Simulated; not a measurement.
Ionisation potentials (IP, minus the valence top) and electron affinities (EA, minus the conduction bottom) of honeycomb monolayers, computed with an electronic-structure code on cells relaxed with r2SCAN. These are one-electron levels of isolated sheets against the vacuum level; interface dipoles and quasiparticle corrections are left out. All cells are spin-unpolarised, without nuclear motion, and some may be hypothetical.

```
sheet  a (Å)  IP, r2SCAN (eV)  EA, r2SCAN (eV)  IP, HSE06 (eV)  EA, HSE06 (eV)
  LiF  3.086             8.36             0.65            9.46            0.81
   KF  4.281             6.28             0.61            7.36            0.83
```

**Question.** Estimate the row of NaF from its neighbours.

**Answer.** The mean of its neighbours gives an IP of 8.41 eV and an EA of 0.82 eV with HSE06. The runs give:
```tsv
sheet	a (Å)	IP, r2SCAN (eV)	EA, r2SCAN (eV)	IP, HSE06 (eV)	EA, HSE06 (eV)
NaF	3.686	7.27	0.91	8.36	1.06
```

Band edges with HSE06: LiF K → Γ; NaF K → Γ; KF K → Γ.

**Question.** How do the edges move across the family with HSE06?

**Answer.** The IP runs from 7.36 eV (KF) to 9.46 eV (LiF), a span of 2.10 eV; the EA spans 0.25 eV. In order of IP: KF, NaF, LiF.

Time and hardware: 15 timed runs behind this (inputs of 2 atoms) took 2.5 to 34 s of wall time each (median 13 s), on 2 threads of AMD EPYC 7R13 (Zen 3), plus one NVIDIA H100 GPU for 9 of the runs. The hosts were shared, and the program was a development build.
